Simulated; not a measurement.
# Transmission past a defect: armchair graphene nanoribbon (N = 5, H edges), B and B in place of neighbours C and C

Aim: how much does this defect scatter, and at which energies?

Method: DFT PBE, plane waves, PAW; relaxation of a wire's period, in the first sound run; inputs show where later runs differ.

## 1. The starting structure

The cell holds 14 atoms: 10 C and 4 H. Cell: a = 13.772 Å, b = 7.000 Å, c = 4.260 Å, α = 90.0°, β = 90.0°, γ = 90.0°. Vacuum lies along a and b. The structure's axis is c.

## 2. Relaxation of atoms and period

Band widths follow the bond lengths, so the wire is relaxed first. The atoms and the third cell vector are free; the box across stays fixed as vacuum. A Fermi-Dirac smearing is set since the result may be a metal. The pressure printed is a third of the stress's trace over the whole box, vacuum included; only the stress along the axis is relaxed.

Input file input.yaml:

```yaml
crystal:
  lattice:
    - [13.772, 0.0, 0.0]
    - [0.0, 7.0, 0.0]
    - [0.0, 0.0, 4.26]
  atoms:
    - { symbol: C, position: [0.321423699, 0.5, 0.0] }
    - { symbol: C, position: [0.500011569, 0.5, 0.0] }
    - { symbol: C, position: [0.678599439, 0.5, 0.0] }
    - { symbol: C, position: [0.321423699, 0.5, 0.333333333] }
    - { symbol: C, position: [0.500011569, 0.5, 0.333333333] }
    - { symbol: C, position: [0.678599439, 0.5, 0.333333333] }
    - { symbol: H, position: [0.254138832, 0.5, 0.458920188] }
    - { symbol: H, position: [0.745884306, 0.5, 0.458920188] }
    - { symbol: C, position: [0.410717634, 0.5, 0.5] }
    - { symbol: C, position: [0.589305504, 0.5, 0.5] }
    - { symbol: C, position: [0.410717634, 0.5, 0.833333333] }
    - { symbol: C, position: [0.589305504, 0.5, 0.833333333] }
    - { symbol: H, position: [0.254138832, 0.5, 0.874413146] }
    - { symbol: H, position: [0.745884306, 0.5, 0.874413146] }
kpoints:
  mp_grid: { grid: [1, 1, 19] }
scf:
  occupations: { method: fermi_dirac, width: 0.05 }
hamiltonian:
  xc: pbe
relax:
  cell: { fix: [a, b, alpha, beta, gamma] }
  max_steps: 60
```

Launch:

```
dft run input.yaml --threads 16 --pin off --max-ram 61440MiB --backend cuda --events-out ev --progress --plain --runs-dir out --max-vram 78GiB
```

Numbers of over 12 decimals in the logs are rounded to 6 here.

Log:

```text
Engine: dft, aarch64-unknown-linux-gnu
Pseudopotentials: kind: paw
Pseudopotential: C, paw, valence charge 4, recommended cutoff 420 eV (normal), C.paw
Pseudopotential: H, paw, valence charge 1, recommended cutoff 420 eV (normal), H.paw
Functional definition: PBE
  parameter kappa = 0.804
  parameter beta = 0.066725
  exchange = pbe_x(kappa = kappa, mu = beta*pi^2/3)
  correlation = pbe_c(beta = beta)
[...]
Crystal: 14 atoms, lattice volume = 410.681 Å³
Basis set: ecut = 420 eV, 8035 PW (Γ), exchange–correlation on 192×96×60 points (8 copies of the dense FFT grid, shifted against one another)
Bands: 36, of which v1, the nominal top of the filled ones, is band 22 counted from 1 (21 counted from 0)
Symmetry: 8 space group operations
Space group: Pmmm (ITA 47), of the structure as read, at distance tolerance 7.4e-5 Å
k-points: 10 of 19
Non-local potential: C, projectors of the file, l = 0: 2, l = 1: 2, l = 2: 1
Non-local potential: H, projectors of the file, l = 0: 2, l = 1: 1
PAW form: soft (Blöchl's): semilocal exchange-correlation on the pseudo side does not see the compensation charge
PAW one-centre angular grid: C, 110 points (default); XC on 64 Gauss nodes
PAW one-centre angular grid: H, 110 points (default); XC on 64 Gauss nodes
Initial density: superposition of atomic densities (neutral atoms: chi_scale 0, normalization atom), corrected by the library's trained network
Initial wavefunctions: pseudopotential atomic-orbital guess
[...]
Functional: x = pbe(κ = 0.804, μ = 0.219515), c = pbe(β = 0.066725)
SCF iter   1: F=—  HF=-2572.377074 eV  |F-HF|=—  |Δ(HF+E_count)|=         —  Δρ=2.53e-3  dr2=8.85e-2  ethr=1.77e-3  ⟨swp⟩=7.6  Hψ=1984  notcnv=0  defer=34
preconditioner: auto → Resta (q_TF=auto, 1.880 Å⁻¹)  ε∞=1.8  [insulator: Δε(μ)=0.339 eV  Ē_g=13.812 eV  σ=0.050 eV  W_gap=0.93  n_scr=50 (ndim 8)  ℏωp=12.2 eV  f_vac=0.653  D(μ)=0.13/eV (n_scr^D=0)  ε∞_Penn≈1.8  vacuum switching on, ρ_ref=1.4e-2 e/Å³]
SCF iter   2: F=—  HF=-2572.357523 eV  |F-HF|=—  |Δ(HF+E_count)|=   1.96e-2  Δρ=1.79e-3  dr2=1.60e-2  ethr=2.01e-4  ⟨swp⟩=2.3  Hψ=610  notcnv=0  defer=82
[...]
SCF iter   7: F=-2572.356206 eV  HF=-2572.356206 eV  |F-HF|=5.72e-8  |Δ(HF+E_count)|=   2.14e-7  Δρ=3.93e-6  dr2=3.01e-8  ethr=2.27e-10  ⟨swp⟩=3.4  Hψ=1293  notcnv=0
SCF 1 converged in 7 iterations: F = -2572.356206 eV  dr2 = 3.01e-8
  greatest PAW one-centre occupation: 0.674 electrons in one spin orbital (limit 2), on the C atom at site 4 (counted from 0), in its partial waves of l = 0
relax step   1: F+E_penalty+E_count = -2572.35620646 eV  Δ(F+E_penalty+E_count) = +0.000e0 eV  max|allowed force component| = 2.483e0 eV/Å  Δτ_max = 0.0000 Å  P = +0.366 GPa  Ω = 410.681 Å³  fix = [a, b, alpha, beta, gamma]  reactions: a +0.381, b +0.093 GPa  (7 SCF iters, dr2 threshold 1.00e-7 eV, accepted)
[...]
Crystal: 14 atoms, lattice volume = 415.189 Å³
Basis set: ecut = 420 eV, 8159 PW (Γ), exchange–correlation on 192×96×60 points (8 copies of the dense FFT grid, shifted against one another)
[...]
iter 1 solved again at ethr=1.91e-4 eV; its pass at ethr=3.10e-3 eV (dr2=8.42e-2 eV) is discarded
SCF iter   1: F=—  HF=-2572.579696 eV  |F-HF|=—  |Δ(HF+E_count)|=         —  Δρ=5.54e-3  dr2=8.90e-2  ethr=1.91e-4  ⟨swp⟩=3.7  Hψ=1612  notcnv=0
preconditioner: auto → Resta (q_TF=auto, 1.877 Å⁻¹)  ε∞=1.8  [insulator: Δε(μ)=0.360 eV  Ē_g=13.597 eV  σ=0.050 eV  W_gap=0.95  n_scr=50 (ndim 8)  ℏωp=12.1 eV  f_vac=0.661  D(μ)=0.11/eV (n_scr^D=0)  ε∞_Penn≈1.8  vacuum switching on, ρ_ref=1.3e-2 e/Å³]
SCF iter   2: F=—  HF=-2572.559834 eV  |F-HF|=—  |Δ(HF+E_count)|=   1.99e-2  Δρ=2.36e-3  dr2=1.26e-2  ethr=1.91e-4  ⟨swp⟩=2.1  Hψ=660  notcnv=0
[...]
SCF iter   6: F=-2572.559011 eV  HF=-2572.559011 eV  |F-HF|=1.61e-7  |Δ(HF+E_count)|=   4.35e-8  Δρ=1.56e-5  dr2=1.05e-6  ethr=3.18e-9  ⟨swp⟩=3.9  Hψ=1396  notcnv=0
SCF 2 converged in 6 iterations: F = -2572.559011 eV  dr2 = 1.05e-6
  greatest PAW one-centre occupation: 0.675 electrons in one spin orbital (limit 2), on the C atom at site 5 (counted from 0), in its partial waves of l = 0
relax step   2: F+E_penalty+E_count = -2572.55901124 eV  Δ(F+E_penalty+E_count) = -2.028e-1 eV  max|allowed force component| = 7.556e-1 eV/Å  Δτ_max = 0.0522 Å  P = +0.086 GPa  Ω = 415.189 Å³  energy of the carried Pulay correction = -3.885e-3 eV  fix = [a, b, alpha, beta, gamma]  reactions: a +0.360, b +0.081 GPa  (6 SCF iters, dr2 threshold 1.40e-6 eV, accepted)
[...]
relax step   3: F+E_penalty+E_count = -2572.57495738 eV  Δ(F+E_penalty+E_count) = -1.595e-2 eV  max|allowed force component| = 4.847e-2 eV/Å  Δτ_max = 0.0148 Å  P = +0.061 GPa  Ω = 415.630 Å³  energy of the carried Pulay correction = -4.264e-3 eV  fix = [a, b, alpha, beta, gamma]  reactions: a -0.005, b +0.079 GPa  (5 SCF iters, dr2 threshold 1.40e-6 eV, accepted)
[...]
relax step   4: F+E_penalty+E_count = -2572.57508869 eV  Δ(F+E_penalty+E_count) = -1.313e-4 eV  max|allowed force component| = 1.889e-2 eV/Å  Δτ_max = 0.0016 Å  P = +0.020 GPa  Ω = 415.754 Å³  energy of the carried Pulay correction = -4.370e-3 eV  fix = [a, b, alpha, beta, gamma]  reactions: a -0.010, b +0.079 GPa  (4 SCF iters, dr2 threshold 1.47e-7 eV, accepted)
[...]
relax step   5: F+E_penalty+E_count = -2572.57508295 eV  Δ(F+E_penalty+E_count) = +5.732e-6 eV  max|allowed force component| = 3.021e-2 eV/Å  Δτ_max = 0.0026 Å  P = +0.048 GPa  Ω = 415.689 Å³  energy of the carried Pulay correction = -4.314e-3 eV  fix = [a, b, alpha, beta, gamma]  (5 SCF iters, dr2 threshold 2.23e-8 eV, rejected (line search))
[...]
relax step   6: F+E_penalty+E_count = -2572.57512567 eV  Δ(F+E_penalty+E_count) = -3.698e-5 eV  max|allowed force component| = 1.844e-3 eV/Å  Δτ_max = 0.0011 Å  P = +0.026 GPa  Ω = 415.739 Å³  energy of the carried Pulay correction = -4.357e-3 eV  fix = [a, b, alpha, beta, gamma]  reactions: a +0.005, b +0.079 GPa  (7 SCF iters, accepted)
[...]
relax step   7: F+E_penalty+E_count = -2572.57965280 eV  Δ(F+E_penalty+E_count) = -4.527e-3 eV  max|allowed force component| = 2.490e-3 eV/Å  Δτ_max = 0.0000 Å  P = +0.039 GPa  Ω = 415.739 Å³  fix = [a, b, alpha, beta, gamma]  reactions: a +0.004, b +0.099 GPa  stress off target by 1.27e-2 GPa on what of the cell is left free  SCF on the basis re-selected at this cell (its energy is not comparable with the rows above)  (6 SCF iters)
[...]
SCF converged after 6 iterations
Free energy (F): -2572.579653 eV
Harris-Foulkes:  -2572.579653 eV  (|F-HF|=1.72e-9)
Internal energy: -2572.578745 eV  (E = F + TS)
E sigma→0 (E₀):  -2572.579199 eV
Entropy (-TS):   -0.000907 eV (-0.065 meV/atom)
Fermi energy:    -1.355655 eV
--- Per-component energies (eV) ---
  E_band       = -444.327539
  E_kinetic    = 960.471757
  E_local      = -7790.789431  (includes V_loc(G=0)·N_el)
  E_nonlocal   = 280.105402
  E_hartree    = 3407.459914
  E_xc         = -514.419761
  E_vxc        = -638.338862  (∫ρ·V_xc dr)
  E_paw        = -995.597561  (= ΣΔE_a)
  E_vpaw       = -70.690931  (= ΣTr[D̂ρ^β])
  E_aug_tail   = -0.005419  (compensation charges beyond the density's cutoff)
  E_ewald      = 2080.196354
  E_smearing   = -0.000907  (= −TS)
  E_closure    = -0.000000  (closes the sum)
  Σ components = -2572.579653   (vs F -2572.579653, Δ=0.00e0)
--- Forces (eV/Å), atoms counted from 1 ---
  atom   1  C     -0.00249038     0.00000000    -0.00095045
  atom   2  C     -0.00000000    -0.00000000    -0.00132657
  atom   3  C      0.00249038    -0.00000000    -0.00095045
  atom   4  C     -0.00249038     0.00000000     0.00095045
  atom   5  C      0.00000000     0.00000000     0.00132657
  atom   6  C      0.00249038     0.00000000     0.00095045
  atom   7  H     -0.00006602    -0.00000000    -0.00094328
  atom   8  H      0.00006602     0.00000000    -0.00094328
  atom   9  C      0.00163520    -0.00000000     0.00084784
  atom  10  C     -0.00163520    -0.00000000     0.00084784
  atom  11  C      0.00163520     0.00000000    -0.00084784
  atom  12  C     -0.00163520     0.00000000    -0.00084784
  atom  13  H     -0.00006602    -0.00000000     0.00094328
  atom  14  H      0.00006602     0.00000000     0.00094328
  max |Σ_I F_I| component: 8.67e-19 eV/Å
--- Stress (GPa, compression-positive) ---
        0.003607       0.000000       0.000000
        0.000000       0.099301       0.000000
        0.000000       0.000000       0.012735
  P = ⅓ Tr σ = 0.0385 GPa (0.385 kbar)
--- Band table (eV; the first three rows and the last of 10) ---
  k-point 0: bands = [... 18 lower, -4.7277, -4.1586, -3.0350, -1.5600, -1.1512, 0.0509, 1.3172, 1.7404, ... 10 higher]
  k-point 1: bands = [... 18 lower, -4.7638, -4.1513, -3.1492, -1.8184, -0.9006, 0.1821, 1.3383, 1.7043, ... 10 higher]
  k-point 2: bands = [... 18 lower, -4.8691, -4.1314, -3.4433, -2.2150, -0.5267, 0.5278, 1.4017, 1.6022, ... 10 higher]
  k-point 9: bands = [... 18 lower, -6.3754, -5.3154, -4.8333, -3.8091, 0.5685, 2.0424, 2.5268, 3.0169, ... 10 higher]
--- Relaxed structure (6 steps of the walk, 5 accepted, 1 SCFs on fresh bases) ---
  F+E_penalty+E_count = -2572.57965280 eV   max|allowed force component| = 2.490e-3 eV/Å   (the final SCF, on the basis selected at the relaxed cell)
  cell:  # Å, volume = 415.7392 Å³
    - [13.772, 0.0, 0.0]
    - [0.0, 7.0, 0.0]
    - [0.0, 0.0, 4.312469]
  atoms:
    - { symbol: C, position: [0.322996, 0.5, 0.00772366] }
    - { symbol: C, position: [0.500012, 0.5, -0.000250496] }
    - { symbol: C, position: [0.677027, 0.5, 0.00772366] }
    - { symbol: C, position: [0.322996, 0.5, 0.325610] }
    - { symbol: C, position: [0.500012, 0.5, 0.333584] }
    - { symbol: C, position: [0.677027, 0.5, 0.325610] }
    - { symbol: H, position: [0.253305, 0.5, 0.444400] }
    - { symbol: H, position: [0.746718, 0.5, 0.444400] }
    - { symbol: C, position: [0.410351, 0.5, 0.500138] }
    - { symbol: C, position: [0.589672, 0.5, 0.500138] }
    - { symbol: C, position: [0.410351, 0.5, 0.833195] }
    - { symbol: C, position: [0.589672, 0.5, 0.833195] }
    - { symbol: H, position: [0.253305, 0.5, 0.888933] }
    - { symbol: H, position: [0.746718, 0.5, 0.888933] }
```

It took 3.7 s on 1 × NVIDIA GB200 with 16 threads of Arm Neoverse V2, shared host; peak memory 1.2 GiB; 18 s of CPU time.

The steps of the relaxation:

```tsv
step	energy less that of the first step (eV)	largest force component (eV/Å)	pressure (GPa)	volume (Å³)
1	0.0000	2.4832	0.37	410.68
2	-0.2028	0.7556	0.09	415.19
3	-0.2188	0.0485	0.06	415.63
4	-0.2189	0.0189	0.02	415.75
5	-0.2189	0.0302	0.05	415.69
6	-0.2189	0.0018	0.03	415.74
7	-0.2234	0.0025	0.04	415.74
```

The log counts 1 steps on a newly chosen plane-wave basis, not all of them marked here; energy and pressure can jump at such steps. Relaxation step 5 was tried and not accepted.

Forces are held to the 8 operations that the run works with; a distortion that breaks them can't arise in this run.

```tsv
cell as run	before	after	change
c (Å)	4.260	4.312	+1.2 %
```

The atoms that moved most (Å, along periodic axes as changes of fractional coordinates times the final cell, across vacuum about the mean position):

```tsv
atom	dx	dy	dz	length
H7	-0.011	0.000	-0.063	0.064
H8	0.011	0.000	-0.063	0.064
H13	-0.011	0.000	0.063	0.064
H14	0.011	0.000	0.063	0.064
C3	-0.022	0.000	0.033	0.040
C1	0.022	0.000	0.033	0.040
C6	-0.022	0.000	-0.033	0.040
C4	0.022	0.000	-0.033	0.040
```

Numbers from this step:

```
energy at zero smearing    : -2572.5792 eV
cell length along the wire : 4.312 Å
```

The cell's length comes to 4.312 Å with spin left out.

## 3. The wire at its relaxed period

This step: DFT PBE, plane waves, PAW; channels and complex bands of a perfect wire.

At the relaxed period the Bloch states of the perfect wire are found at each energy: those that move forward count the open channels, and those that decay describe how a disturbance dies away inside the wire itself. An energy step of 0.035 eV is under the 0.039 eV that the program asks for its thermal average at 300 K.

Input file input.yaml:

```yaml
crystal:
  lattice:
    - [13.772, 0.0, 0.0]
    - [0.0, 7.0, 0.0]
    - [0.0, 0.0, 4.3124685253]
  atoms:
    - { symbol: C, position: [0.322995678, 0.5, 0.007723662] }
    - { symbol: C, position: [0.500011569, 0.5, 0.999749504] }
    - { symbol: C, position: [0.67702746, 0.5, 0.007723662] }
    - { symbol: C, position: [0.322995678, 0.5, 0.325609671] }
    - { symbol: C, position: [0.500011569, 0.5, 0.333583829] }
    - { symbol: C, position: [0.67702746, 0.5, 0.325609671] }
    - { symbol: H, position: [0.253305341, 0.5, 0.444400076] }
    - { symbol: H, position: [0.746717797, 0.5, 0.444400076] }
    - { symbol: C, position: [0.410350934, 0.5, 0.500138032] }
    - { symbol: C, position: [0.589672204, 0.5, 0.500138032] }
    - { symbol: C, position: [0.410350934, 0.5, 0.833195301] }
    - { symbol: C, position: [0.589672204, 0.5, 0.833195301] }
    - { symbol: H, position: [0.253305341, 0.5, 0.888933257] }
    - { symbol: H, position: [0.746717797, 0.5, 0.888933257] }
kpoints:
  mp_grid: { grid: [1, 1, 19] }
scf:
  occupations: { method: fermi_dirac, width: 0.05 }
hamiltonian:
  xc: pbe
output:
  transmission:
    e_range: [-1.5, 1.5]
    de: 0.035
    kmesh: [1, 1]
    reduced_basis: true
    leads: [[0, 0]]
```

Log:

```text
[...]
device memory: the entry about to start is reckoned to put 15.6 GiB on a device that reports 113.1 GiB free (of which the cap on the GPU budget leaves the run 78.0 GiB)
GPU FFT provider: cuFFT
GPU libraries: cuBLAS 13.8.1, cuFFT 12.4.0, cuSOLVER 12.3.2
GPU matrix products: emulated (plane waves: as basis.precision tells), large ones in fixed point in workspaces of 1.00 GiB
Crystal: 14 atoms, lattice volume = 415.739 Å³
Basis set: ecut = 420 eV, 8175 PW (Γ)
Bands: 36, of which v1, the nominal top of the filled ones, is band 22 counted from 1 (21 counted from 0)
Symmetry: 8 space group operations
[...]
k-points: 10 of 19
[...]
GPU buffer pool allocated for 138240 grid points (all kernels)
GPU transforms: local potential and band sums: pruned to the plane-wave sphere, on 96×45×30
[...]
SCF iter   1: F=—  HF=-2572.598535 eV  |F-HF|=—  |Δ(HF+E_count)|=         —  Δρ=2.48e-3  dr2=8.34e-2  ethr=1.77e-3  ⟨swp⟩=7.9  Hψ=2021  notcnv=0  defer=26
[...]
SCF iter   7: F=-2572.579672 eV  HF=-2572.579672 eV  |F-HF|=3.15e-8  |Δ(HF+E_count)|=   6.95e-8  Δρ=3.81e-6  dr2=3.19e-8  ethr=2.27e-10  ⟨swp⟩=17.2  Hψ=2491  notcnv=0
SCF 1 converged in 7 iterations: F = -2572.579672 eV  dr2 = 3.19e-8
[...]
transmission: 6 of 6 steps passed
[...]
Second SCF, for the conductance: iteration 1, dr2 5.032e-7 eV
Second SCF, for the conductance: iteration 2, dr2 7.134e-8 eV
Second SCF, for the conductance: iteration 3, dr2 4.691e-9 eV
transmission: 6 of 6 steps passed
SCF converged after 7 iterations
Free energy (F): -2572.579672 eV
[...]
Internal energy: -2572.578765 eV  (E = F + TS)
E sigma→0 (E₀):  -2572.579218 eV
Entropy (-TS):   -0.000907 eV (-0.065 meV/atom)
Fermi energy:    -1.355731 eV
[...]
--- Band table (eV; the first three rows and the last of 10) ---
  k-point 0: bands = [... 18 lower, -4.7278, -4.1586, -3.0350, -1.5601, -1.1513, 0.0508, 1.3191, 1.7404, ... 10 higher]
  k-point 1: bands = [... 18 lower, -4.7639, -4.1514, -3.1493, -1.8185, -0.9007, 0.1821, 1.3402, 1.7043, ... 10 higher]
  k-point 2: bands = [... 18 lower, -4.8692, -4.1315, -3.4434, -2.2151, -0.5268, 0.5277, 1.4036, 1.6022, ... 10 higher]
  k-point 9: bands = [... 18 lower, -6.3755, -5.3154, -4.8334, -3.8091, 0.5684, 2.0423, 2.5267, 3.0187, ... 10 higher]
--- Transmission ---
  basis      : 837 plane waves across, 6 finite elements along
  points     : 1, standing for a mesh of 1 x 1
  on the GPU : 1 of these points
  filling    : by a second SCF (3 iterations) under fermi_dirac of width 0.025852 eV on a mesh of 1 x 1 x 60, whose Fermi level is -1.355576 eV
  energies   : 86 from -1.500000 to 1.475000 eV about the Fermi level, 0.035000 eV apart; the leads are filled to 0.000000 eV, and channels, transmission and decay are at 0.005000 eV
  crystal 0  : C10H4, at the sites [0, 0], period 4.3125 Å: whole cells are its period
    offset         : up to 0.0000 Å between an atom of the period and one for which it stands
    filled         : 0.7 meV over the level at which it is neutral
    channels       : 0.000000e0 a spin
    conductance    : 5.9299e10 S/m² at 300 K; may be off by some 0.0 % by where its bands' edges are placed, 0.0 % from the distance to neutral
    slowest decay  : 0.0381 /Å at (0.0000, 0.0000)
```

It took 74 s on 1 × NVIDIA GB200 with 16 threads; peak memory 8.1 GiB.

This step gave:

```
channels of the lower lead                      : 0
conductance of the lead as this run defines it  : 7.38e-4 G₀
slowest decay in the lead, at its filling level : 0.0381 Å⁻¹
band gap on the path through both edges         : 0.4088 eV
```

The open channels of the lead, one spin by energy, zero at the Fermi level:

energy (eV), open channels of the lead, one spin and a bar:
```
    -1.50       1.00 ###############
    -1.40       1.00 ###############
    -1.29       1.00 ###############
    -1.19       1.00 ###############
    -1.08       1.00 ###############
    -0.97       1.00 ###############
    -0.87       1.00 ###############
    -0.77       1.00 ###############
    -0.69       1.00 ###############
    -0.59       1.00 ###############
    -0.48       1.00 ###############
    -0.38       1.00 ###############
    -0.28       1.00 ###############
    -0.17       0.00 
    -0.07       0.00 
     0.01       0.00 
     0.04       0.00 
     0.14       0.00 
     0.25       1.00 ###############
     0.35       1.00 ###############
     0.46       1.00 ###############
     0.56       1.00 ###############
     0.67       1.00 ###############
     0.74       1.00 ###############
     0.84       1.00 ###############
     0.95       1.00 ###############
     1.05       1.00 ###############
     1.16       1.00 ###############
     1.26       1.00 ###############
     1.37       1.00 ###############
     1.48       2.00 ##############################
```

The slowest values at each energy, most degenerate partners merged, listed up to 1.5 1/Å. Im kz of the slowest decaying states against energy, zero at the Fermi level:

```tsv
energy (eV)	decay 1 (Å⁻¹)	decay 2 (Å⁻¹)	decay 3 (Å⁻¹)	decay 4 (Å⁻¹)
-1.500	0.0908	0.452	0.465	0.483
-1.395	0.112	0.460	0.470	0.492
-1.290	0.128	0.467	0.474	0.499
-1.185	0.141	0.473	0.479	0.505
-1.115	0.148	0.477	0.481	0.508
-1.010	0.157	0.483	0.485	0.511
-0.905	0.165	0.488	0.489	0.513
-0.800	0.171	0.493	0.493	0.513
-0.695	0.176	0.496	0.498	0.513
-0.590	0.180	0.499	0.502	0.512
-0.485	0.183	0.501	0.506	0.509
-0.415	0.185	0.503	0.507	0.508
-0.310	0.186	0.504	0.506	0.511
-0.205	0.187	0.499	0.508	0.514
-0.100	0.0332	0.187	0.494	0.510
0.005	0.0381	0.185	0.488	0.511
0.110	0.0321	0.183	0.481	0.513
0.215	0.181	0.473	0.514	0.522
0.285	0.178	0.467	0.515	0.523
0.390	0.174	0.457	0.516	0.524
0.495	0.168	0.447	0.517	0.525
0.600	0.162	0.435	0.517	0.526
0.705	0.154	0.423	0.518	0.526
0.810	0.145	0.409	0.518	0.526
0.915	0.134	0.394	0.518	0.526
0.985	0.126	0.383	0.518	0.525
1.090	0.111	0.365	0.517	0.524
1.195	0.0922	0.345	0.517	0.523
1.300	0.0664	0.323	0.517	0.521
1.405	0.00597	0.298	0.516	0.519
```

By hand: the program gives 5.9299 × 10^10 S/m² over the cell's cross-section of 96.40 Å² = 9.640 × 10^-19 m², so one cell conducts 5.717 × 10^-8 S. Divided by G0 = 2e²/h = 7.748 × 10^-5 S this is 7.4e-4 G0, a resistance of 17493 kΩ.

At the computed energy nearest the Fermi level there are 0 channels a spin, and the thermal average gives 7.4e-4 G₀; the gap is 0.41 eV.

(Continued in part 2 of 3.)

[Logs are printed without paths, hosts, clocks, repeated set-up lines and the standing remarks that a program may print on its own settings, such as how far it seeks lower states.]

[Hosts, paths, dates, database ids (printed as entryN), source tags and the programs' standing remarks are cut or masked in the printed files.]
